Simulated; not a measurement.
Computed with DFT PBE, scalar-relativistic, plane waves, PAW. Settings: cutoff 420 eV, Γ-centred meshes spaced at most about 0.3 Å⁻¹, and about 0.25 Å⁻¹ or finer for metals (2π included), Gaussian smearing. Spin is collinear in cells that carry moments; the others ran without spin or lost their moments.

Each guess is relaxed in cell and atoms at zero pressure, on a coarse mesh first where it starts far from rest and then on a converged one. The steps can't lower the symmetry of the start, but it can rise. Energies are static (0 K, no zero-point motion).

Two unrelaxed guesses for AlCrBN2:

Guess 1. (collinear spin from parallel moments)

```
CELL_PARAMETERS angstrom
3.16207 0.00000 0.00000
0.00000 3.16207 0.00000
0.00000 0.00000 5.58073
ATOMIC_POSITIONS crystal
Al 0.00000 0.00000 0.50000
Cr 0.50000 0.50000 0.50000
B 0.50000 0.50000 0.00000
N 0.50000 0.50000 0.76573
N 0.50000 0.50000 0.23427
```

Guess 2. (collinear spin from parallel moments)

```
CELL_PARAMETERS angstrom
3.89698 0.00000 0.00000
0.00000 3.89698 0.00000
0.00000 0.00000 3.76199
ATOMIC_POSITIONS crystal
Al 0.50000 0.50000 0.50000
Cr 0.50000 0.50000 0.00000
B 0.00000 0.00000 0.00000
N 0.50000 0.00000 0.50000
N 0.00000 0.50000 0.50000
```

Question: Do they relax into the same structure? If not, which is lower?

Answer: No. Guess 1 ends lower, by 1.45 eV/atom. Guess 1: P4/mmm at 11.2 Å³/atom → P4/mmm at 15.3 Å³/atom; Guess 2: P4/mmm at 11.4 Å³/atom → P4/mmm at 14.4 Å³/atom. The shortest distance is 1.33 Å (B–N) in the end of guess 1 and 1.75 Å (Al–N) in the end of guess 2. End of guess 1. Conventional cell: a = 3.510 Å, c = 6.208 Å. Al has 4 Cr at 2.48 Å; Cr has 2 N at 1.77 Å and 4 Al at 2.48 Å; B has 2 N at 1.33 Å; N has 1 B at 1.33 Å and 1 Cr at 1.77 Å. End of guess 2. Conventional cell: a = 3.496 Å, c = 5.897 Å. Al is surrounded by 4 N at 1.75 Å; around Cr lie 4 B at 2.47 Å; around B lie 4 Cr at 2.47 Å; around N lie 2 Al at 1.75 Å.

Ends held by symmetry can be saddle points. Even the lowest of the cells shown lies +0.11 eV/atom against the elements. The magnetic state reached may not be the lowest. Some structure types and database cells were kept out of the candidates from the start, so a known form may be missing.
